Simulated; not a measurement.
Elements on the sites of an ideal fcc lattice, at a guessed lattice constant:

```
Rh Ir Pt Au
1.0
    -3.96002    3.96002   -3.96002
     3.96002    3.96002    3.96002
     3.96002   -3.96002   -3.96002
Rh Ir Pt Au
4 4 4 4
Direct
  0.75000 0.00000 0.25000
  0.75000 0.75000 0.50000
  0.00000 0.00000 0.00000
  0.00000 0.75000 0.25000
  0.75000 0.50000 0.75000
  0.25000 0.25000 0.50000
  0.50000 0.75000 0.75000
  0.50000 0.50000 0.00000
  0.25000 0.00000 0.75000
  0.00000 0.25000 0.75000
  0.50000 0.00000 0.50000
  0.75000 0.25000 0.00000
  0.00000 0.50000 0.50000
  0.50000 0.25000 0.25000
  0.25000 0.50000 0.25000
  0.25000 0.75000 0.00000
```

Cell and atoms were relaxed without symmetry on coarser meshes and computed once more. Theory: DFT PBE, scalar-relativistic, plane waves, PAW.

Cutoff 420 eV; k points 5×6×6 on the computed 16-atom cell (Γ-centred); Gaussian smearing, width 0.10 eV; no spin polarisation.

The relaxation ran on 3×3×3 k points with a smearing of 0.1 eV, from sites shaken by 0.02 Å.

**Question.** What does the relaxation give?

**Answer.** A volume of 15.49 Å³/atom and no gap on the mesh. It lies 0.15 eV/atom above the elements' standard states (static lattices, no corrections for gases). The atoms leave their sites by 0.06 Å (root mean square) and 0.11 Å at most, and the cell stretches by up to 0.3 % at fixed volume.

```yaml
crystal:
  lattice:
    - [-3.96513, 3.94826, -3.96471]
    - [3.95581, 3.94269, 3.96845]
    - [3.96371, -3.95200, -3.96703]
  atoms:
    - { symbol: Rh, position: [0.75811, 0.99212, 0.24748] }
    - { symbol: Rh, position: [0.75160, 0.75669, 0.50276] }
    - { symbol: Rh, position: [0.98829, 0.99050, 0.99789] }
    - { symbol: Rh, position: [0.99129, 0.75718, 0.24749] }
    - { symbol: Ir, position: [0.74063, 0.50383, 0.75547] }
    - { symbol: Ir, position: [0.25279, 0.24630, 0.50991] }
    - { symbol: Ir, position: [0.51607, 0.74911, 0.75618] }
    - { symbol: Ir, position: [0.51295, 0.50937, 0.99565] }
    - { symbol: Pt, position: [0.24860, 0.00145, 0.74669] }
    - { symbol: Pt, position: [0.99902, 0.24511, 0.74605] }
    - { symbol: Pt, position: [0.50245, 0.00143, 0.50432] }
    - { symbol: Pt, position: [0.74666, 0.24574, 0.99254] }
    - { symbol: Au, position: [0.99973, 0.50035, 0.49890] }
    - { symbol: Au, position: [0.50012, 0.25174, 0.25091] }
    - { symbol: Au, position: [0.25075, 0.49869, 0.25078] }
    - { symbol: Au, position: [0.24979, 0.75040, 0.99962] }
```

The final mesh leaves forces up to 0.06 eV/Å and stresses up to 0.3 GPa: the relaxation ran on a coarser mesh, so the cell's shape, its bonds and its energy belong partly to that mesh.

Spin-orbit coupling is left out, which matters for the bands of heavy elements.

Cost: 2 runs of about 5.6 core-minutes in all (earlier runs that led there not counted), on AMD EPYC 9R45 (Zen 5) (shared hosts).